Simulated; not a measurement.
input.yaml

```yaml
crystal:
  lattice:
    - [3.1271331035, 0.0, 0.0]
    - [0.0, 3.1271331035, 0.0]
    - [0.0, 0.0, 3.1271331035]
  atoms:
    - { symbol: Lu, position: [0.0, 0.0, 0.0] }
hamiltonian:
  xc: pbesol
  pseudopotentials:
    kind: paw
    paw:
      Lu: "pseudopotentials/Lu.paw"
basis:
  ecutwfc: 420
  fft_grid_basis: typed
kpoints:
  mp_grid: { grid: [11, 11, 11], shift: [0, 0, 0] }
magnetization:
  spin_polarized: false
scf:
  occupations: { method: fermi_dirac, width: 0.1 }
  lower_state_search: "off"
output:
  stress: true
```

and its output:

```
Warning: the record states the generating functional pbe (its physics header spells it `PBE`), which answers neither for hamiltonian.xc's functional nor for the pbesol family's — results may be inconsistent (PPs are generated against a specific XC)
Engine: dft, x86_64-unknown-linux-gnu
Pseudopotentials: kind: paw
Pseudopotential: Lu, paw, valence charge 25, recommended cutoff 420 eV (normal) 
Functional definition: PBEsol
  exchange = pbesol_x
  correlation = pbesol_c
Crystal: 1 atoms, lattice volume = 30.580 Å³
Basis set: ecut = 420 eV, 619 PW (Γ)
Bands: 17, of which v1, the nominal top of the filled ones, is band 13 counted from 1 (12 counted from 0)
Symmetry: 48 space group operations
Space group: Pm-3m (ITA 221), of the structure as read, at distance tolerance 3.1e-5 Å
k-points: 56 of 1331
Non-local potential: Lu, projectors of the file, l = 0: 3, l = 1: 2, l = 2: 2, l = 3: 3
PAW form: soft (Blöchl's): semilocal exchange-correlation on the pseudo side does not see the compensation charge
PAW frozen core: Lu, regenerated for the run's functional, and the local potential with it (the file was generated under x = pbe(κ = 0.804, μ = 0.2195149727645171), c = pbe(β = 0.06672455060314922))
PAW one-centre angular grid: Lu, 590 points (default); XC on 64 Gauss nodes
Initial density: superposition of atomic densities (neutral atoms: chi_scale 0, normalization atom), corrected by the library's trained network
Initial wavefunctions: pseudopotential atomic-orbital guess
Functional: x = pbesol(κ = 0.804, μ = 0.12345679012345678), c = pbesol(β = 0.046)
SCF iter   1: F=—  HF=-14610.644328 eV  |F-HF|=—  |Δ(HF+E_count)|=         —  Δρ=3.20e-3  dr2=4.48e-3  ethr=1.77e-3  ⟨swp⟩=5.2  Hψ=5243  notcnv=0
SCF iter   2: F=—  HF=-14610.641338 eV  |F-HF|=—  |Δ(HF+E_count)|=   2.99e-3  Δρ=2.68e-3  dr2=2.47e-3  ethr=1.79e-5  ⟨swp⟩=2.9  Hψ=2422  notcnv=0
SCF iter   3: F=—  HF=-14610.639651 eV  |F-HF|=—  |Δ(HF+E_count)|=   1.69e-3  Δρ=1.12e-3  dr2=4.59e-4  ethr=9.86e-6  ⟨swp⟩=2.7  Hψ=1843  notcnv=0
SCF iter   4: F=—  HF=-14610.639584 eV  |F-HF|=—  |Δ(HF+E_count)|=   6.72e-5  Δρ=2.16e-4  dr2=4.34e-6  ethr=1.83e-6  ⟨swp⟩=2.0  Hψ=1516  notcnv=0
SCF iter   5: F=—  HF=-14610.639568 eV  |F-HF|=—  |Δ(HF+E_count)|=   1.60e-5  Δρ=8.85e-5  dr2=8.52e-7  ethr=1.74e-8  ⟨swp⟩=3.3  Hψ=2223  notcnv=0
SCF iter   6: F=—  HF=-14610.639566 eV  |F-HF|=—  |Δ(HF+E_count)|=   2.47e-6  Δρ=1.55e-5  dr2=2.00e-8  ethr=4.00e-10  ⟨swp⟩=5.9  Hψ=6197  notcnv=0
SCF iter   7: F=—  HF=-14610.639566 eV  |F-HF|=—  |Δ(HF+E_count)|=   1.07e-8  Δρ=5.58e-6  dr2=3.21e-9  ethr=7.99e-11  ⟨swp⟩=4.9  Hψ=3804  notcnv=0
SCF iter   8: F=-14610.639566 eV  HF=-14610.639566 eV  |F-HF|=1.75e-8  |Δ(HF+E_count)|=   3.10e-8  Δρ=2.08e-6  dr2=2.44e-10  ethr=1.29e-11  ⟨swp⟩=5.4  Hψ=3961  notcnv=0
SCF 1 converged in 8 iterations: F = -14610.639566 eV  dr2 = 2.44e-10
SCF converged after 8 iterations
Free energy (F): -14610.639566 eV
Harris-Foulkes:  -14610.639566 eV  (|F-HF|=1.75e-8)
Internal energy: -14610.579014 eV  (E = F + TS)
E sigma→0 (E₀):  -14610.609290 eV
Entropy (-TS):   -0.060552 eV (-60.552 meV/atom)
Fermi energy:    12.797054 eV
--- Per-component energies (eV) ---
  E_band       = -33.583982
  E_kinetic    = 418.416972
  E_local      = -6991.455214  (includes V_loc(G=0)·N_el)
  E_nonlocal   = 583.677252
  E_hartree    = 2932.326136
  E_xc         = -215.612883
  E_vxc        = -256.374966  (∫ρ·V_xc dr)
  E_paw        = -7256.302603  (= ΣΔE_a)
  E_vpaw       = 347.500393  (= ΣTr[D̂ρ^β])
  E_aug_tail   = 0.000035  (compensation charges beyond the density's cutoff)
  E_ewald      = -4082.820877
  E_core_change = 1.192168  (= ΣΔE_core)
  E_smearing   = -0.060552  (= −TS)
  E_closure    = -0.000000  (closes the sum)
  Σ components = -14610.639566   (vs F -14610.639566, Δ=0.00e0)
--- Stress (GPa, compression-positive) ---
        0.074430      -0.000000       0.000000
        0.000000       0.074430       0.000000
        0.000000       0.000000       0.074430
  P = ⅓ Tr σ = 0.0744 GPa (0.744 kbar)
```

Time and hardware: the PBEsol equation of state behind this took 0.81 s (wall time) on 2 threads of Intel Xeon Platinum 8559C (Emerald Rapids). The host was shared with other jobs. The program was a development build.
